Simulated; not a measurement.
**NaF in 12 trial structures**

NaF was placed in 12 structures, borrowed from other compounds or built from prototypes, and relaxed with PBEsol and then r2SCAN+rVV10 in a PAW code, symmetry kept. Energies are static, from a final single point; gaps are the least over its mesh and special points. No spin polarisation and no zero-point or thermal terms; whether a cell exists isn't addressed.

```
              start   ends in  volume (Å³/atom)  energy, r2SCAN+rVV10 (meV/atom)  gap, r2SCAN+rVV10 (eV)    shaken (PBEsol)
          CsCl type     Pm-3m             10.71                              135                    7.11  returns (8 atoms)
           rocksalt     Fm-3m             11.94                                0                    7.29  returns (8 atoms)
           wurtzite  P6_3/mmc             14.55                               77                    6.26  returns (8 atoms)
  GeS type (No. 62)     Fm-3m             11.94                                0                    7.29  returns (8 atoms)
          NiAs type  P6_3/mmc             11.98                               46                    7.19  returns (8 atoms)
         h-MgO type  P6_3/mmc             14.55                               77                    6.26  returns (8 atoms)
        4H polytype    P6_3mc             15.95                              150                    6.15  returns (8 atoms)
 BeO type (No. 186)  P6_3/mmc             14.55                               77                    6.26  returns (8 atoms)
 TlCl type (No. 63)      Cmcm             11.73                               91                    6.94       falls 85 meV
  BP type (No. 216)     F-43m             16.00                              156                    6.19  returns (8 atoms)
         zincblende     F-43m             16.00                              156                    6.19  returns (8 atoms)
CsCl type (No. 221)     Pm-3m             10.71                              135                    7.11  returns (8 atoms)
```
Energies count from the lowest cell; the last column tells what a randomly displaced small cell does when relaxed without symmetry, which tests only the distortions that fit it.

Of the symmetric cells the lowest is the one started from rocksalt, which ends in Fm-3m (No. 225), 46 meV an atom below the next (NiAs type). With PBEsol some shaken cells land within 15 meV an atom of the lowest symmetric one. Other structures, not tried here, could lie lower.

The start from GeS type (No. 62) relaxes into the same structure as rocksalt. The start from BeO type (No. 186), wurtzite relaxes into the same structure as h-MgO type. The start from CsCl type relaxes into the same structure as CsCl type (No. 221). The start from zincblende relaxes into the same structure as BP type (No. 216). The falls are PBEsol's, in meV an atom on the shaken cell's own mesh; a cell that falls isn't a minimum, and its place in the table may change once it distorts.

The cells in order of energy (the first three):
- rocksalt: Fm-3m, 11.94 Å³ an atom. Around Na lie 6 F at 2.29 Å; around F lie 6 Na at 2.29 Å.
- NiAs type: P6_3/mmc, 11.98 Å³ an atom. Na has 6 F at 2.29 Å; F has 6 Na at 2.29 Å.
- h-MgO type: P6_3/mmc, 14.55 Å³ an atom. Na is surrounded by 5 F at 2.22–2.27 Å; F is surrounded by 5 Na at 2.22–2.27 Å.

The lowest symmetric cell:
```yaml
crystal:
  lattice:
    - [0.00000, 2.28536, 2.28536]
    - [2.28536, 0.00000, 2.28536]
    - [2.28536, 2.28536, 0.00000]
  atoms:
    - { symbol: Na, position: [0.00000, 0.00000, 0.00000] }
    - { symbol: F, position: [0.50000, 0.50000, 0.50000] }
```

Wall time of the runs with 2 to 8 atoms in the input: r2SCAN+rVV10 single point (12 runs), 1.4 to 18 s each; PBEsol relaxation (24 runs), 1.5 s to 5.5 min each; r2SCAN+rVV10 relaxation (12 runs), 3.7 to 59 s each. They ran on 2 to 4 threads of various AMD EPYC, Arm Neoverse and Intel Xeon processors. Launch command of the longest: `dft run input.yaml --threads 2 --pin off --max-ram 2211MiB --backend cpu --events-out ev --progress --plain --runs-dir out`. Each time covers all that its run computed. The hosts were shared, so the times are rough. The program was a development build.
